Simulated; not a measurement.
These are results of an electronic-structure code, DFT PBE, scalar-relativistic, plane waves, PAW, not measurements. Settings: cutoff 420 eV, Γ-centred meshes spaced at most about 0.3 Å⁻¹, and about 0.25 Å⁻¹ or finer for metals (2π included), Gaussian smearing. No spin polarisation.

Each guess is relaxed in cell and atoms at zero pressure, on a coarse mesh first where it starts far from rest and then on a converged one. The steps can't lower the symmetry of the start, but it can rise. Energies are static (0 K, no zero-point motion).

Two unrelaxed guesses for MgCdF₄:

Guess 1.

```yaml
crystal:
  lattice:
    - [4.96705, 0.00000, 0.00000]
    - [-2.48352, 4.30159, 0.00000]
    - [0.00000, 0.00000, 4.07125]
  atoms:
    - { symbol: Mg, position: [0.00000, 0.00000, 0.00000] }
    - { symbol: Cd, position: [0.33333, 0.66667, 0.00000] }
    - { symbol: F, position: [0.66667, 0.33333, 0.00000] }
    - { symbol: F, position: [0.99951, 0.49975, 0.50000] }
    - { symbol: F, position: [0.50025, 0.49975, 0.50000] }
    - { symbol: F, position: [0.50025, 0.00049, 0.50000] }
```

Guess 2.

```yaml
crystal:
  lattice:
    - [0.00000, 3.75942, 3.75942]
    - [3.75942, 0.00000, 3.75942]
    - [3.75942, 3.75942, 0.00000]
  atoms:
    - { symbol: Mg, position: [0.75000, 0.75000, 0.75000] }
    - { symbol: Cd, position: [0.50000, 0.50000, 0.50000] }
    - { symbol: F, position: [0.38607, 0.38607, 0.38607] }
    - { symbol: F, position: [0.38607, 0.38607, 0.84179] }
    - { symbol: F, position: [0.38607, 0.84179, 0.38607] }
    - { symbol: F, position: [0.84179, 0.38607, 0.38607] }
```

Question: Do they relax into the same structure? If not, which is lower?

Answer: No. Guess 1 ends lower, by 108 meV/atom. Guess 1: P-6m2 at 14.5 Å³/atom → P-6m2 at 13.9 Å³/atom; Guess 2: F-43m at 17.7 Å³/atom → F-43m at 24.3 Å³/atom. Counting F atoms around Cd and Mg (those within 1.25 times the shortest such distance or 1.15 times the sum of covalent radii; the shortest distance is added where it is long for a bond), the end of guess 1 has Mg 15 from 3.0 Å, Cd 6 and the end of guess 2 has Mg 12 from 3.5 Å, Cd 4. End of guess 1. Conventional cell: a = 5.171 Å, c = 3.614 Å. Around Mg lie 15 F at 2.99–3.16 Å and 3 Cd at 2.99 Å; Cd is surrounded by 6 F at 2.29 Å, 3 Mg at 2.99 Å and 3 F at 2.99 Å; F on a site of symmetry -6m2 is surrounded by 6 F at 2.40 Å, 3 Mg at 2.99 Å and 3 Cd at 2.99 Å (long contacts); 1 more site not described. End of guess 2. Conventional cell: a = 8.360 Å. Mg has 12 F at 3.52 Å and 4 Cd at 3.62 Å; around Cd lie 4 F at 2.05 Å and 4 Mg at 3.62 Å; F has 1 Cd at 2.05 Å, 3 F at 2.56 Å, 3 F at 3.35 Å and 3 Mg at 3.52 Å.

Ends held by symmetry can be saddle points. Neither end is the lowest form computed: that has space group P-43m (No. 215) and lies 1.46 eV/atom below the better end. No dispersion correction is applied, so the spacing and binding between layers, chains or molecules are poorly described (F-43m), and this can change margins and order among such cells. Some structure types and database cells were kept out of the candidates from the start, so a known form may be missing.
